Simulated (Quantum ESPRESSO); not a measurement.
# CuO in Quantum ESPRESSO: the effect of target pressure

CuO:

```xyz
2
Lattice="2.8363 0.0000 0.0000 -1.4182 2.4563 0.0000 0.0000 0.0000 2.7681" Properties=species:S:1:pos:R:3 pbc="T T T"
Cu    0.0000    0.0000    0.0000
O     1.4182    0.8188    1.3841
```

Measurements of this composition are mostly on another form, of space group No. 15.

Alike in all runs:

| Quantity | Value |
| --- | --- |
| Program | Quantum ESPRESSO 7.5 |
| Task | relaxation of cell and atoms |
| Functional | PBE |
| Potentials or basis | SSSP 1.3 efficiency PBE |
| Cutoff | 857 eV |
| Density cutoff | 6884 eV |
| k mesh | 11 × 11 × 10 |
| Occupations | fermi-dirac, width 0.05 eV |
| Spin | no spin polarisation |

Each run relaxes the cell or the atoms first.

```csv
target pressure,relaxed volume (Å³/atom)
0 GPa,9.67
2 GPa,9.56
5 GPa,9.40
10 GPa,9.16
20 GPa,?
30 GPa,8.46
```

What does the run with target pressure 20 GPa give?

Relaxed volume 8.77 Å³/atom.

Worked out: In Murnaghan's law V^(-B') rises as a straight line in P. The other rows fit best with B' = 4.5, V0 = 9.67 Å³/atom and B0 = 163 GPa, which gives 8.77 Å³/atom at 20 GPa, against the run's 8.77.

Caveats: an odd number of electrons without spin polarisation forces a metal; a magnetic or distorted state may lie lower; the run has no spin polarisation.

Time and hardware: 6 timed runs behind this (PBE cell relaxation; inputs of 2 atoms) needed 90 s to 1.7 min of wall time each (median 1.7 min), on one thread of Intel Xeon 6975P-C (Granite Rapids). Launch command: `OMP_NUM_THREADS=1 pw.x -in pw.in > pw.out`. The hosts were shared with other jobs.
